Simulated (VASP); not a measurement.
A run of VASP 6.6.1 is set up as follows.

File INCAR:

```
SYSTEM = BeSe
ALGO = Normal
EDIFF = 1E-7
ENCUT = 520
GGA = PE
ISIF = 2
ISMEAR = -1
LASPH = .True.
LCHARG = .True.
LELF = .True.
LREAL = .False.
LVHAR = .True.
LWAVE = .False.
NBANDS = 16
NELM = 100
PREC = Accurate
SIGMA = 0.02
```

KPOINTS

```
k-points
0
Gamma
  12 12 6
  0 0 0
```

POSCAR

```
BeSe
1.0
    3.6740313866      0.0000000000      0.0000000000
   -1.8370156933      3.1818045151      0.0000000000
    0.0000000000      0.0000000000      7.9891357271
Be Se
2 2
Direct
    0.3333333333      0.6666666667      0.2500000000
    0.6666666667      0.3333333333      0.7500000000
    0.6666666667      0.3333333333      0.2500000000
    0.3333333333      0.6666666667      0.7500000000
```

Potentials or basis: VASP PAW PBE potentials, release 64 (Be, Se).

The run is started by

```sh
$ cat potpaw_PBE.64/Be/POTCAR potpaw_PBE.64/Se/POTCAR > POTCAR
$ mpirun -np 1 vasp_std > vasp.out
```

Task: Predict the pressure.

Result: 0.1 GPa.

Task: Predict the band gap on the k mesh.

Result: 3.56 eV, indirect (least direct gap 3.69 eV).

Stress tensor (GPa, compression positive):
```
0.20 0.00 0.00
0.00 0.20 0.00
0.00 0.00 0.02
```

Caveat: this functional lacks dispersion, which binds the layers, so the pressure and a relaxed spacing across them are unreliable. Expect the measured gap to be larger: semilocal functionals such as PBE lack the derivative discontinuity.

Run time: the PBE single point behind this (4 atoms in its input) needed 55 s of wall time on one MPI rank of Intel Xeon 6975P-C (Granite Rapids). The host was shared, so the time is rough.
